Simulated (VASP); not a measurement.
Crystal: SiGe.

```
CELL_PARAMETERS angstrom
3.68624 0.00000 0.00000
-1.84312 3.19238 0.00000
0.00000 0.00000 6.13068
ATOMIC_POSITIONS crystal
Ge 0.00000 0.00000 0.00000
Ge 0.00000 0.00000 0.50000
Si 0.33333 0.66667 0.25000
Si 0.66667 0.33333 0.75000
```

The cell was built by a generator and needn't be a form met in nature.

Base run:

| Property | Result |
| --- | --- |
| Program | VASP 6.6.1 |
| Functional | PBE |
| Potentials or basis | VASP PAW PBE potentials, release 64 (Ge_d, Si) |
| Cutoff | 520 eV |
| k mesh | 6 × 6 × 4 |
| Occupations | fermi-dirac, width 0.02 eV |
| Spin | no spin polarisation |

Its results: band gap on the k mesh none (metal or under the smearing width); pressure 1.5 GPa.

Task: The run is repeated on the same cell with these changes: k mesh from 6 × 6 × 4 to 6 × 6 × 4, shifted; further incar settings from ALGO = Fast; EDIFF = 1e-06; NBANDS = 26 to ALGO = Fast; EDIFF = 1e-07; NBANDS = 26. What comes out?

Result: Band gap on the k mesh none (metal or under the smearing width); pressure 2.9 GPa.

Cost: of two timed runs behind this (PBE single point; inputs of 4 atoms), the shorter needed 15 s of wall time and the longer 17 s, on one MPI rank of Intel Xeon 6975P-C (Granite Rapids). Launch command: `mpirun -np 1 vasp_std > vasp.out`. The hosts were shared, so the times are rough.
